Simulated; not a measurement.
Molecular dynamics on a 2×2×1 supercell (16 atoms) of MgZnTe2 (ordering on zincblende), relaxed with r2SCAN. Forces come from r2SCAN: constant energy and volume (NVE), velocities drawn at 1000 K, steps of 2 fs. Computed, non-magnetic; the trajectory is short and the cell small, so nothing here is a converged average. The structure comes from a prototype and may be hypothetical.

```yaml
crystal:
  lattice:
    - [8.8654298185, 0.0, 0.0]
    - [0.0, 8.8654298185, 0.0]
    - [0.0, 0.0, 6.3419944504]
  atoms:
    - { symbol: Mg, position: [0.0, 0.0, 0.0] }
    - { symbol: Te, position: [0.0, 0.25, 0.2649432022] }
    - { symbol: Zn, position: [0.25, 0.25, 0.5] }
    - { symbol: Te, position: [0.25, 0.0, 0.7350567978] }
    - { symbol: Mg, position: [0.0, 0.5, 0.0] }
    - { symbol: Te, position: [0.0, 0.75, 0.2649432022] }
    - { symbol: Zn, position: [0.25, 0.75, 0.5] }
    - { symbol: Te, position: [0.25, 0.5, 0.7350567978] }
    - { symbol: Mg, position: [0.5, 0.0, 0.0] }
    - { symbol: Te, position: [0.5, 0.25, 0.2649432022] }
    - { symbol: Zn, position: [0.75, 0.25, 0.5] }
    - { symbol: Te, position: [0.75, 0.0, 0.7350567978] }
    - { symbol: Mg, position: [0.5, 0.5, 0.0] }
    - { symbol: Te, position: [0.5, 0.75, 0.2649432022] }
    - { symbol: Zn, position: [0.75, 0.75, 0.5] }
    - { symbol: Te, position: [0.75, 0.5, 0.7350567978] }
kpoints:
  mp_grid: { grid: [2, 2, 2] }
hamiltonian:
  xc: r2scan
scf:
  occupations: { method: fermi_dirac, width: 0.086 }
md:
  ensemble: nve
  temperature: 1000
  timestep: 2.0
  n_steps: 40
  initial_velocities: maxwell_boltzmann
  seed: 1569
```

Command: `dft run input.yaml --threads 4 --pin off --max-ram 3686MiB --backend cpu --events-out ev --progress --plain --runs-dir out`. It ended after 7.6 min on 4 threads of Arm Neoverse V1 (shared host), load about 0.5 per core; peak host memory 2.9 GiB.

```csv
step,t (fs),T (K),free energy F from step 0 (meV/atom),kinetic energy (meV/atom),largest force (eV/Å)
0,0,1000,0.0,121.2,0.01
1,2,995,0.6,120.6,0.15
2,4,982,2.2,119.0,0.30
3,6,960,4.9,116.3,0.44
4,8,930,8.5,112.7,0.58
5,10,894,12.9,108.3,0.72
6,12,851,18.1,103.2,0.84
7,14,805,23.7,97.5,0.96
8,16,755,29.7,91.5,1.06
9,18,705,35.9,85.4,1.15
10,20,654,42.0,79.2,1.24
11,22,604,48.0,73.3,1.30
12,24,558,53.7,67.6,1.36
13,26,516,58.8,62.5,1.40
14,28,478,63.4,57.9,1.43
15,30,446,67.2,54.1,1.45
16,32,420,70.4,50.9,1.46
17,34,400,72.8,48.5,1.45
18,36,386,74.5,46.8,1.50
19,38,377,75.6,45.7,1.54
20,40,374,76.0,45.3,1.58
21,42,374,75.9,45.4,1.61
22,44,379,75.4,45.9,1.63
23,46,386,74.5,46.8,1.65
24,48,396,73.3,47.9,1.67
25,50,407,72.0,49.3,1.68
26,52,418,70.6,50.7,1.68
27,54,430,69.1,52.2,1.68
28,56,442,67.7,53.6,1.67
29,58,453,66.3,54.9,1.65
```

The temperature starts at 1000 K, is lowest at step 20 (374 K, 40 fs) and ends at 453 K. The atoms start on their lattice sites with kinetic energy alone, so much of it first passes into potential energy. The conserved energy stays within 0.12 meV an atom. By the last step the atoms have moved 0.21 Å in the root mean square, the drift of the whole cell taken out, 0.32 Å at most. The job's limit cut the run after 29 of 40 steps.

Positions (Å) and forces (eV/Å) at step 29:
```
Mg  -0.048  -0.022   0.047    -0.396  -0.135  -0.065
Te  -0.036   2.294   1.603     0.458  -0.363   0.340
Zn   2.376   2.082   3.180    -0.389   0.553  -0.209
Te   2.208  -0.069   4.696    -0.173   0.591   0.336
Mg   0.268   4.569   0.000    -0.796  -0.156   0.103
Te   0.069   6.612   1.832    -0.692   0.559  -0.627
Zn   2.279   6.802   3.116    -0.080  -0.487   0.109
Te   2.233   4.546   4.562     0.442  -0.651  -0.065
Mg   4.274  -0.194   0.211     0.368   0.563  -0.032
Te   4.588   2.307   1.728    -0.771  -0.700  -0.661
Zn   6.658   2.281   3.267     0.357  -0.470  -0.192
Te   6.387  -0.037   4.671     0.704   0.275   0.363
Mg   4.502   4.375  -0.199    -0.092  -0.136   0.079
Te   4.421   6.394   1.733    -0.427   0.405  -0.924
Zn   6.408   6.658   3.208     0.932   0.635  -0.035
Te   6.705   4.530   4.488     0.555  -0.484   1.481
```
